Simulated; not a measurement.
# Relaxing MnGa6

All numbers below come from DFT PBE, scalar-relativistic, plane waves, PAW. Cutoff 420 eV, Γ-centred k mesh, Gaussian smearing, collinear spin, first started from parallel moments.

The start puts MnGa6 on the sites of a reported CaB6 cell (Pm-3m, No. 221), with Mn in place of Ca, Ga in place of B, at a guessed volume.

```
Mn Ga
1.0
     4.83270    0.00000    0.00000
     0.00000    4.83270    0.00000
     0.00000    0.00000    4.83270
Mn Ga
1 6
Direct
  0.00000 0.00000 0.00000
  0.50000 0.50000 0.20000
  0.50000 0.50000 0.80000
  0.20000 0.50000 0.50000
  0.80000 0.50000 0.50000
  0.50000 0.20000 0.50000
  0.50000 0.80000 0.50000
```

Steps on the 4×4×4 mesh (7 atoms). 10 of 12 steps are shown, and the free energy counts from the last. Trial steps that were taken back and renewals of the plane-wave basis can be among the rows.

| step | ΔF (meV/atom) | V (Å³/atom) | P (GPa) | largest force component (eV/Å) |
| --- | --- | --- | --- | --- |
| 1 | 2631.4 | 16.12 | 98.91 | 8.412 |
| 2 | 1350.6 | 18.60 | 54.56 | 1.189 |
| 3 | 669.3 | 21.33 | 29.29 | 1.498 |
| 4 | 299.6 | 24.30 | 11.34 | 0.398 |
| 5 | 217.9 | 26.65 | 0.10 | 0.083 |
| 8 | 94.2 | 26.66 | 7.45 | 0.020 |
| 9 | 31.5 | 28.50 | 3.80 | 0.020 |
| 10 | 3.4 | 32.18 | -0.72 | 0.064 |
| 11 | 1.3 | 31.52 | -0.10 | 0.019 |
| 12 | 0.0 | 31.52 | -0.11 | 0.018 |

A final relaxation ran on a 6×6×6 mesh. The relaxed crystal, Pm-3m (No. 221):

```
Mn Ga
1.0
     6.05301    0.00000    0.00000
     0.00000    6.05301    0.00000
     0.00000    0.00000    6.05301
Mn Ga
1 6
Direct
  0.00000 0.00000 0.00000
  0.50000 0.50000 0.19469
  0.50000 0.50000 0.80531
  0.19469 0.50000 0.50000
  0.80531 0.50000 0.50000
  0.50000 0.19469 0.50000
  0.50000 0.80531 0.50000
```

| Item | Value |
| --- | --- |
| Volume per atom | 31.68 Å³ |
| Density | 3.54 g/cm³ |
| Energy over the elements | 0.72 eV/atom |
| Gap on the 6×6×6 mesh | 0 eV (a metal) |
| Net moment per atom | 0.81 μB |
| Largest site moment | 5.39 μB |

Formation energies are uncorrected and refer to the elements' standard structures at the same level.

The final run used a 6×6×6 mesh on its 7-atom cell and 0.10 eV smearing. The k mesh leaves about 4 meV/atom of noise in metals.

A structure relaxed within its symmetry needn't be a true minimum.

Cost: 3 runs of about 7.1 core-minutes in all, on Intel Xeon Platinum 8375C (Ice Lake) (shared hosts).